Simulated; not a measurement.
## Two runs on HgSe

The cell was built from the zincblende type and relaxed in the same program; it needn't be a known or the stable phase. The listed cell was then made from it by scaling, straining or moving an atom.

First run: DFT, PBE, PAW with the program's default frozen-core files, scalar-relativistic.

Command: `dft run input.yaml --threads 1 --pin off --max-ram 2048MiB --backend cpu --events-out ev --progress --plain --runs-dir out` The run took about 7.9 s on 1 thread of a shared machine.

```yaml
crystal:
  lattice:
    - [0.0, 3.0884649553, 3.0884649553]
    - [3.0884649553, 0.0, 3.0884649553]
    - [3.0884649553, 3.0884649553, 0.0]
  atoms:
    - { symbol: Hg, position: [0.0, 0.0, 0.0] }
    - { symbol: Se, position: [0.25, 0.25, 0.25] }
kpoints:
  mp_grid: { grid: [11, 11, 11] }
scf:
  occupations: { method: fermi_dirac, width: 0.03 }
hamiltonian:
  xc: pbe
  pseudopotentials: { kind: paw }
output:
  forces: true
  stress: true
  eigenvalues: true
  efg: { contact_densities: true }
  write_density: true
  write_potential: true
  elf: true
  volumetric_format: npy
```

Result: converged; pressure 1.89 GPa; no gap on the k mesh; 6 SCF iterations.

Spin–orbit coupling is left out, though it moves levels of the heavy atoms by tenths of an eV or more.

The input is then changed:

```diff
@@ -12,5 +12,5 @@
   occupations: { method: fermi_dirac, width: 0.03 }
 hamiltonian:
-  xc: pbe
+  xc: rpbe
   pseudopotentials: { kind: paw }
 output:
@@ -19,7 +19,5 @@
   eigenvalues: true
   efg: { contact_densities: true }
-  write_density: true
-  write_potential: true
-  elf: true
-  volumetric_format: npy
+basis:
+  ecutwfc: "18.4 Ry"
```

Problem. Predict the outcome of the changed run.

Solution. It converged; pressure 4.05 GPa; no gap on the k mesh; 7 SCF iterations.
